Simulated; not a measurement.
# NaAg2I3: competing structures

The calculation used an electronic-structure code, DFT PBE, scalar-relativistic, plane waves, PAW. Settings: cutoff 420 eV, Γ-centred meshes spaced at most about 0.3 Å⁻¹ (2π included), Gaussian smearing. No spin polarisation.

The zero of energy is the elements' standard structures at the same level; no fitted shifts are applied.

Temperature and zero-point effects are left out. Larger cells and other orderings weren't all tried, so the list isn't exhaustive. These runs have no spin–orbit coupling, which can matter for I. Kohn–Sham gaps at this level usually fall short of measured ones. The missing spin–orbit coupling can work the other way here. The reference form of I is held partly by dispersion forces, which this level lacks.

Invented guesses were relaxed alike, and ends that match in structure were merged. ΔE counts from the first row. Coordination counts I atoms around Ag and Na (those within 1.25 times the shortest such distance or 1.15 times the sum of covalent radii; the shortest distance is added where it is long for a bond). The ends were matched against large subsets of the Crystallography Open Database and the Materials Project, so a missing match doesn't prove that a structure is unreported.

```csv
#,reached from,type and space group,atoms,Å³/atom,coordination,ΔE (meV/atom),gap on mesh (eV),in databases
1,Ho2Al3Fe type (R-3m),R-3m (No. 166),6,53.2,"Na 6, Ag 3",0,1.27,no match
2,random cell,P4/mmm (No. 123),6,30.0,"Na 8, Ag 8",104,0.52,no match
3,random cell,P6/mmm (No. 191),6,37.5,"Na 6 from 3.9 Å, Ag 6",106,0.11,no match
```

The lowest: Space group R-3m (No. 166), trigonal, a = 9.138 Å, c = 13.244 Å. Na is surrounded by 2 Ag at 3.11 Å and 6 I at 3.44 Å; Ag has 3 I at 2.79 Å and 1 Na at 3.11 Å; around I lie 2 Ag at 2.79 Å and 2 Na at 3.44 Å. Its energy over the elements is −0.387 eV/atom. It lies below the elements, which doesn't yet make it stable against other compounds or structures. An observed structure of this formula, if there is one, may be missing.

```cif
data_structure
_symmetry_space_group_name_H-M 'P 1'
_symmetry_Int_Tables_number 1
_cell_length_a 6.8794
_cell_length_b 6.8794
_cell_length_c 6.8794
_cell_angle_alpha 83.241
_cell_angle_beta 83.241
_cell_angle_gamma 83.241
_cell_volume 319.27
loop_
_atom_site_label
_atom_site_type_symbol
_atom_site_fract_x
_atom_site_fract_y
_atom_site_fract_z
_atom_site_occupancy
Na1 Na 0.00000 0.00000 0.00000 1
Ag1 Ag 0.76528 0.76528 0.76528 1
Ag2 Ag 0.23472 0.23472 0.23472 1
I1 I 0.00000 0.50000 0.00000 1
I2 I 0.50000 0.00000 0.00000 1
I3 I 0.00000 0.00000 0.50000 1
```

The second: Space group P4/mmm (No. 123), tetragonal, a = 3.916 Å, c = 11.749 Å. Na is surrounded by 8 I at 3.44 Å, 4 Na at 3.92 Å and 2 Ag at 4.00 Å; Ag has 8 I at 3.34–3.39 Å, 5 Ag at 3.74–3.92 Å and 1 Na at 4.00 Å; I on a site of symmetry 4mm is surrounded by 4 Ag at 3.39 Å, 4 Na at 3.44 Å and 6 I at 3.83–4.08 Å; around I on a site of symmetry 4/mmm lie 8 Ag at 3.34 Å and 6 I at 3.83–3.92 Å. Counting I atoms around Ag and Na, the first has Na 6, Ag 3 and the second has Na 8, Ag 8. Cells relaxed within their symmetry can be saddle points. Some candidate types were left out of the draw beforehand, so a known form may be missing.
